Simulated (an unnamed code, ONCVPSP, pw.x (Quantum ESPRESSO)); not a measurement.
# hydrogen: does the ONCV potential hold in the solid?

```
Element                 : hydrogen
Generator               : ONCVPSP 4.0.1.1 (patched build)
Type                    : optimised norm-conserving Vanderbilt (ONCV)
Functional              : PBE
Relativity              : scalar-relativistic
Frozen core             : none
Valence charge          : 1
Reference configuration : 1s1
Partial waves           : 1s: rc 1.45 bohr, ncon 4, nbas 8, qcut 10.4 1/bohr, 1 projector; p scattering state at 0.03 Ha: rc 1.55 bohr, ncon 3, nbas 7, qcut 5.9 1/bohr, 3 projectors, debl 1.9 Ha
Local potential         : polynomial inside 1.25 bohr (lpopt 4, dvloc0 2 Ha)
Core correction         : none
```

Atomic tests: cutoffs needed: 17 Ha and 25 Ha (the cutoffs (Ha) at which the residual kinetic energy of the hardest occupied pseudo-wave falls to 1 and 0.1 mHa per electron); ghost test: no bound ghost flagged; no localised positive-energy state flagged.

Crystal test: fcc H in pw.x 7.5, no spin, 18³ k-points, Fermi–Dirac smearing 0.01 Ry, cutoffs 60/240 Ry. The reference is all-electron LAPW (unnamed code) with the same functional, mesh and smearing; V0 and B0 come from Birch–Murnaghan fits to the pressures at five volumes. Errors are pseudo minus all-electron; Δ is the rms difference of the E(V) curves that follow from these fits, minima aligned, over ±6 % about the mean V0. Mesh and smearing are coarse, so the numbers serve the comparison and aren't converged zero-temperature values; the lattice is a test structure that the element need not adopt.

All-electron: a0 = 2.282 Å (V0 = 2.97 Å³/atom), B0 = 107.9 GPa.

**Question.** How far does the potential miss the all-electron equation of state?

**Answer.** mean pressure error (GPa): +3.67; a0 (Å): 2.306; a0 error (%): +1.08; B0 error (%): -0.3; Δ (meV/atom): 2.3. This is a poor potential for the solid.

```csv
V (Å³/atom),P all-electron (GPa),P pseudo (GPa)
2.826,5.78,10.08
2.901,2.63,6.58
2.975,-0.20,3.44
3.049,-2.74,0.62
3.124,-5.03,-1.92
```

**Question.** At the middle volume, how do free energy and pressure move when the wave cutoff is lowered (ecutrho kept at four times it)?

**Answer.**

```tsv
cutoff (Ry)	shift of F (meV/atom)	shift of P (GPa)
27	+69.2	-7.67
36	+22.0	-3.28
48	+3.3	-0.72
```

The run at the middle volume (195 k-points, 3 iterations) took about 1.9 s on one core of a shared host (Neoverse-N1, 64 threads, 124 GiB, load 50).
